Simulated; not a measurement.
**Mg started on an O site next to O started in the widest void in rutile TiO2, 73 atoms, charge +2**

All numbers come from an electronic-structure code (PAW, plane waves, no spin–orbit coupling) at the single k point (¼, ¼, ¼) without its symmetry partners. The atoms were relaxed with PBEsol in a fixed cell; other functionals are single points on those atoms unless said otherwise. The valence top and gap of the host come from its small cell on a dense mesh, with the band extrema sought between the mesh points, lined up by the mean potential, PBEsol gap 1.87 eV, HSE06 gap 3.40 eV, r²SCAN gap 2.24 eV. The charge correction uses an assumed dielectric constant of 100.

Relaxed structure:

```xyz
73
Lattice="9.1828 0.0000 0.0000 0.0000 9.1828 0.0000 0.0000 0.0000 8.8166" Properties=species:S:1:pos:R:3 pbc="T T T"
Ti    0.0785    0.2070    0.0118
Ti    0.0387    9.1452    2.8911
Ti    0.0522    9.1422    5.9461
Ti    9.1638    4.4528    0.0073
Ti    0.0133    4.6955    2.8889
Ti    0.0130    4.7024    5.9442
Ti    4.5667    0.0441    0.0060
Ti    4.5888    9.0470    2.9343
Ti    4.5848    9.0472    5.8941
Ti    4.6749    4.6162    0.0145
Ti    4.6475    4.7992    2.9445
Ti    4.6624    4.7916    5.9043
Ti    2.4305    2.3735    1.5148
Ti    1.9779    2.2810    4.4162
Ti    2.4323    2.3788    7.3187
Ti    2.2775    6.8823    1.4364
Ti    2.2770    6.9311    4.4189
Ti    2.2865    6.8772    7.4053
Ti    6.8057    2.2880    1.5172
Ti    7.2634    2.3788    4.4203
Ti    6.8154    2.2799    7.3215
Ti    6.9571    6.9576    1.4317
Ti    6.9643    6.9113    4.4168
Ti    6.9628    6.9685    7.4007
O     1.4446    1.4699    0.0105
O     1.3863    1.4368    2.8750
O     1.3834    1.4410    5.9626
O     1.4094    6.0211    0.0116
O     1.3942    6.0375    2.9632
O     1.3925    6.0392    5.8750
O     5.9702    1.4497    0.0103
O     5.9573    1.5284    3.0543
O     5.9603    1.5284    5.7847
O     6.0246    6.0447    0.0096
O     5.9924    6.0987    2.9271
O     5.9964    6.0976    5.9107
O     3.2722    3.2103    0.0109
O     3.2813    3.1328    3.0541
O     3.2861    3.1304    5.7846
O     3.2169    7.7988    0.0115
O     3.2471    7.7455    2.9283
O     3.2480    7.7441    5.9119
O     7.7976    3.1905    0.0120
O     7.8590    3.2189    2.8752
O     7.8556    3.2233    5.9628
O     7.8328    7.8217    0.0115
O     7.8484    7.8040    2.9633
O     7.8483    7.8058    5.8749
O     0.9666    3.7529    1.4930
O     0.8572    3.7167    4.4206
O     0.9672    3.7535    7.3438
O     0.9371    8.3305    1.4635
O     0.9730    8.3411    4.4197
O     0.9374    8.3292    7.3761
O     5.5221    3.7530    1.5003
O     5.5219    3.7531    7.3386
O     5.5517    8.3415    1.4634
O     5.5547    8.3166    4.4192
O     5.5516    8.3435    7.3763
O     3.7217    0.9075    1.5010
O     3.6050    0.7476    4.4222
O     3.7187    0.9068    7.3390
O     3.6902    5.5003    1.4617
O     3.6870    5.5262    4.4220
O     3.6905    5.5007    7.3743
O     8.2749    0.9065    1.4940
O     8.3847    0.9434    4.4186
O     8.2758    0.9073    7.3451
O     8.3044    5.5135    1.4640
O     8.2692    5.5022    4.4184
O     8.3047    5.5129    7.3765
O     5.6370    3.9130    4.4162
Mg    4.6210    2.3296    4.4171
```

Chemical potentials μ are those of reference phases of the elements at zero temperature by the same functional (the usual solids, diamond for C, grey Sn, and the molecules H2, N2, O2, F2, Cl2, Br2 and S8).

| functional | E(defect) − E(host) − Σ nμ + q·E_VBM (eV) | monopole (eV) | alignment (eV) | formation energy at E_F = VBM (eV) | moment (μB) | wall time, shared host |
| --- | --- | --- | --- | --- | --- | --- |
| PBEsol | -5.58 | 0.09 | 0.41 | -5.08 | 0 (no spin) | 28 s on NVIDIA H100 (relaxation) |

Problem. Estimate the formation energy and moment that HSE06 gives on these atoms.

Solution. -7.07 eV at E_F = VBM (-7.58 eV before the monopole term 0.09 eV and the alignment 0.42 eV), moment 0 (no spin). r²SCAN gives -5.69 eV.

HSE06 one-electron levels near the gap (the ten most localised at most), from the host's valence top, not corrected for the charge's images:

```tsv
level (eV)	spin	filling	atoms sharing it	element of the atom with most weight
-0.22	both	2.00	45.8	spread
3.62	both	0.00	32.7	spread
3.64	both	0.00	31.8	spread
3.70	both	0.00	29.3	spread
```

r²SCAN one-electron levels near the gap (the ten most localised at most), from the host's valence top, not corrected for the charge's images:

| level (eV) | spin | filling | atoms sharing it | element of the atom with most weight |
| --- | --- | --- | --- | --- |
| -0.21 | both | 2.00 | 46.7 | spread |
| 2.44 | both | 0.00 | 31.4 | spread |
| 2.46 | both | 0.00 | 31.1 | spread |
| 2.51 | both | 0.00 | 28.5 | spread |

All elements are taken at their own reference at once; growth conditions shift these energies, within the limits that competing phases set.

One k point and a cell of this size can leave errors of several tenths of an eV in such numbers.
